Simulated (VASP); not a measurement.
# AlAs (Imm2) in VASP: a series of runs, part 2 of 2

VASP 6.6.1.

## 5. Band structure, PBE0

The input, POSCAR:

```
AlAs                                    
1.0
    4.0133978000      0.0000000000      0.0000000000
    0.0000000000      5.6758016000      0.0000000000
    0.0000000000      0.0000000000      4.1518782203
  Al              As            
     2     2
Direct
     0.0000000000000000    0.0000000000000000    1.0000000000000000
     0.5000000000000000    0.5000000000000000    0.5000000000000000
     1.0000000000000000    0.2500000000000000    0.5000000000000000
     0.5000000000000000    0.7500000000000000    0.0000000000000000
```

The input, INCAR.step1:

```
SYSTEM = AlAs
  PREC = Accurate
  ENCUT = 520
  EDIFF = 1E-5
  ISMEAR = 0
  SIGMA = 0.02
  LREAL = .False.
  LASPH = .True.
  NELM = 60
  ALGO = Normal
  ISIF = 2
  LWAVE = .True.
  LCHARG = .False.
  GGA = PE
  KPAR = 4
```

The input, INCAR.step2:

```
SYSTEM = AlAs
  PREC = Accurate
  ENCUT = 520
  EDIFF = 1E-6
  ISMEAR = 0
  SIGMA = 0.02
  LREAL = .False.
  LASPH = .True.
  NELM = 60
  ALGO = Normal
  ISIF = 2
  LWAVE = .False.
  LCHARG = .False.
  GGA = PE
  LHFCALC = .True.
  AEXX = 0.25
  PRECFOCK = Normal
  ISTART = 1
  HFRCUT = -1
  KPAR = 4
```

The input, KPOINTS:

```
Automatic mesh
0
Gamma
  5 3 5
  0 0 0
```

The input, KPOINTS_OPT:

```
path GXMGZRAZ,XR,MA
8
line-mode
reciprocal
 0.0000000000  0.0000000000  0.0000000000  G
 0.0000000000  0.0000000000 -0.5000000000  X

 0.0000000000  0.0000000000 -0.5000000000  X
-0.5000000000  0.0000000000 -0.5000000000  M

-0.5000000000  0.0000000000 -0.5000000000  M
 0.0000000000  0.0000000000  0.0000000000  G

 0.0000000000  0.0000000000  0.0000000000  G
 0.0000000000 -0.5000000000  0.0000000000  Z

 0.0000000000 -0.5000000000  0.0000000000  Z
 0.0000000000 -0.5000000000 -0.5000000000  R

 0.0000000000 -0.5000000000 -0.5000000000  R
-0.5000000000 -0.5000000000 -0.5000000000  A

-0.5000000000 -0.5000000000 -0.5000000000  A
 0.0000000000 -0.5000000000  0.0000000000  Z

 0.0000000000  0.0000000000 -0.5000000000  X
 0.0000000000 -0.5000000000 -0.5000000000  R

-0.5000000000  0.0000000000 -0.5000000000  M
-0.5000000000 -0.5000000000 -0.5000000000  A
```

Potentials or basis: VASP PAW PBE potentials, release 64 (Al, As).

Started as:

```
$ cat potpaw_PBE.64/Al/POTCAR potpaw_PBE.64/As/POTCAR > POTCAR
$ cp INCAR.step1 INCAR
$ mpirun -np 4 vasp_std > vasp.out
$ cp INCAR.step2 INCAR
$ mpirun -np 4 vasp_std > vasp.out
```

OUTCAR:

```text
SYSTEM = AlAs
   PREC = Accurate
   ENCUT = 520
   EDIFF = 1E-6
   ISMEAR = 0
   LREAL = .False.
   LASPH = .True.
   NELM = 60
   ISIF = 2
   GGA = PE
   LHFCALC = .True.
   AEXX = 0.25
   PRECFOCK = Normal
   ISTART = 1

 ion  position               nearest neighbor table
   1  0.000  0.000  0.000-   4 2.46   4 2.46   3 2.51   3 2.51
   2  0.500  0.500  0.500-   3 2.46   3 2.46   4 2.51   4 2.51
   3  0.000  0.250  0.500-   2 2.46   2 2.46   1 2.51   1 2.51
   4  0.500  0.750  0.000-   1 2.46   1 2.46   2 2.51   2 2.51

[... 492 lines left out ...]
  Direction    XX          YY          ZZ          XY          YZ          ZX
  --------------------------------------------------------------------------------------
  -------------------------------------------------------------------------------------
  Total       -0.1442143     -1.1688631     -3.0349441      0.0000000      0.0000000      0.0000000
  in kB       -2.4430645    -19.8011400    -51.4135102      0.0000000      0.0000000      0.0000000
  external PRESSURE =     -24.5525716 kB  Pullay stress =       0.0000000 kB

 VOLUME and BASIS-vectors are now :
 -----------------------------------------------------------------------------
  energy-cutoff  :      520.00
  volume of cell :       94.58
      direct lattice vectors                 reciprocal lattice vectors
     4.013397800  0.000000000  0.000000000     0.249165433  0.000000000  0.000000000
     0.000000000  5.675801600  0.000000000     0.000000000  0.176186567  0.000000000
     0.000000000  0.000000000  4.151878220     0.000000000  0.000000000  0.240854849

 POSITION                                       TOTAL-FORCE (eV/Angst)
 -----------------------------------------------------------------------------------
      0.00000      0.00000      0.00000         0.000000      0.223773     -0.000000
      2.00670      2.83790      2.07594         0.000000      0.223773     -0.000000
      0.00000      1.41895      2.07594        -0.000000     -0.223773      0.000000
      2.00670      4.25685      0.00000        -0.000000     -0.223773      0.000000
 -----------------------------------------------------------------------------------
    total drift:                                0.000000     -0.000053      0.000000

  FREE ENERGIE OF THE ION-ELECTRON SYSTEM (eV)
  ---------------------------------------------------
  free  energy   TOTEN  =       -23.6265757496 eV

  energy  without entropy=      -23.6265757496  energy(sigma->0) =      -23.62657575
```

OUTCAR.step1:

```text
SYSTEM = AlAs
   PREC = Accurate
   ENCUT = 520
   EDIFF = 1E-5
   ISMEAR = 0
   LREAL = .False.
   LASPH = .True.
   NELM = 60
[... 512 lines left out ...]
      2.00670      2.83790      2.07594        -0.000000      0.235873     -0.000000
      0.00000      1.41895      2.07594         0.000000     -0.235873     -0.000000
      2.00670      4.25685      0.00000         0.000000     -0.235873      0.000000
 -----------------------------------------------------------------------------------
    total drift:                                0.000000     -0.000100      0.000000

  FREE ENERGIE OF THE ION-ELECTRON SYSTEM (eV)
  ---------------------------------------------------
  free  energy   TOTEN  =       -18.7287447842 eV

  energy  without entropy=      -18.7287447842  energy(sigma->0) =      -18.72874478
```

OSZICAR.step1:

```text
N       E                     dE             d eps       ncg     rms          rms(c)
DAV:   1     0.459111932368E+02    0.45911E+02   -0.57421E+03   432   0.103E+03
DAV:   2    -0.151397046998E+02   -0.61051E+02   -0.55582E+02   560   0.149E+02
DAV:   3    -0.190972082899E+02   -0.39575E+01   -0.39134E+01   560   0.386E+01
DAV:   4    -0.191646035404E+02   -0.67395E-01   -0.67338E-01   532   0.601E+00
DAV:   5    -0.191660327038E+02   -0.14292E-02   -0.14291E-02   552   0.915E-01    0.441E+00
DAV:   6    -0.187885282996E+02    0.37750E+00   -0.60170E-01   504   0.388E+00    0.255E+00
DAV:   7    -0.187270880311E+02    0.61440E-01   -0.29172E-01   508   0.276E+00    0.889E-01
DAV:   8    -0.187280944658E+02   -0.10064E-02   -0.16850E-02   472   0.821E-01    0.158E-01
DAV:   9    -0.187285140007E+02   -0.41953E-03   -0.72241E-04   528   0.201E-01    0.820E-02
DAV:  10    -0.187287473264E+02   -0.23333E-03   -0.35642E-04   460   0.133E-01    0.206E-02
DAV:  11    -0.187287447842E+02    0.25422E-05   -0.23271E-05   436   0.284E-02
   1 F= -.18728745E+02 E0= -.18728745E+02  d E =-.449125E-11
```

Run time: 7.2 min. Hardware: 4 MPI ranks of Intel Xeon 6975P-C (Granite Rapids), shared host; peak memory 0.26 GiB.

Results:

* Free energy: -23.6266 eV
* Pressure: -2.5 GPa
* Largest force: 0.224 eV/Å
* Band gap on the k mesh: 2.66 eV
* Band gap along the path: 2.66 eV

Forces on the atoms (eV/Å):
```
Al   0.000  0.224  0.000
Al   0.000  0.224  0.000
As   0.000 -0.224  0.000
As   0.000 -0.224  0.000
```

Levels at the corners of the path, in eV from the valence-band top:
```csv
point,band 6,band 7,band 8,band 9,band 10,band 11
Γ,-0.13,-0.05,0.00,2.66,3.11,3.54
X,-3.06,-1.04,-1.04,4.80,4.80,7.38
X,-3.06,-1.04,-1.04,4.80,4.80,7.38
M,-2.33,-2.32,-2.32,2.77,2.77,3.64
M,-2.33,-2.32,-2.32,2.77,2.77,3.64
Γ,-0.13,-0.05,0.00,2.66,3.11,3.54
Γ,-0.13,-0.05,0.00,2.66,3.11,3.54
Z,-1.67,-1.43,-1.43,3.84,3.84,5.14
Z,-1.67,-1.43,-1.43,3.84,3.84,5.14
R,-0.97,-0.76,-0.76,3.45,3.45,6.16
R,-0.97,-0.76,-0.76,3.45,3.45,6.16
A,-3.41,-3.03,-3.03,5.83,5.83,7.19
A,-3.41,-3.03,-3.03,5.83,5.83,7.19
Z,-1.67,-1.43,-1.43,3.84,3.84,5.14
X,-3.06,-1.04,-1.04,4.80,4.80,7.39
R,-0.97,-0.76,-0.76,3.45,3.45,6.16
M,-2.33,-2.32,-2.32,2.77,2.77,3.64
A,-3.41,-3.03,-3.03,5.83,5.83,7.19
```

Caveat: the PAW data sets were made with another functional, which shifts forces and pressure a little.

## 6. The runs side by side

```csv
level,spin,k mesh,further INCAR settings,grid for exact exchange (PRECFOCK),screening parameter,exchange at q = 0,gap on the mesh (eV),pressure (GPa),largest force (eV/Å)
PBE,off,8 × 6 × 8,ALGO = Fast; EDIFF = 1e-06,-,-,-,1.37,-,-
PBE,"non-collinear, zero start, SOC",8 × 6 × 8,ALGO = Fast; EDIFF = 1e-06,-,-,-,-,-,-
HSE06,off,5 × 4 × 5,ALGO = Normal; EDIFF = 1e-06,Normal,0.2 1/A,-,2.03,-2.3,0.22
PBE0,off,5 × 3 × 5,ALGO = Normal; EDIFF = 1e-06,Normal,-,truncated,2.66,-2.5,0.22
```

Alike in all rows: task band structure; potentials or basis VASP PAW PBE potentials, release 64 (Al, As); cell as given; cutoff (eV) 520; smearing gaussian 0.02 eV.

On the cell as given the gap runs from 1.37 eV (PBE) to 2.66 eV (PBE0); the meshes differ, which moves gaps too.

Caveats: the PAW data sets were made with another functional, which shifts forces and pressure a little (some runs).

Absolute energies hang on the potentials; compare differences alone.
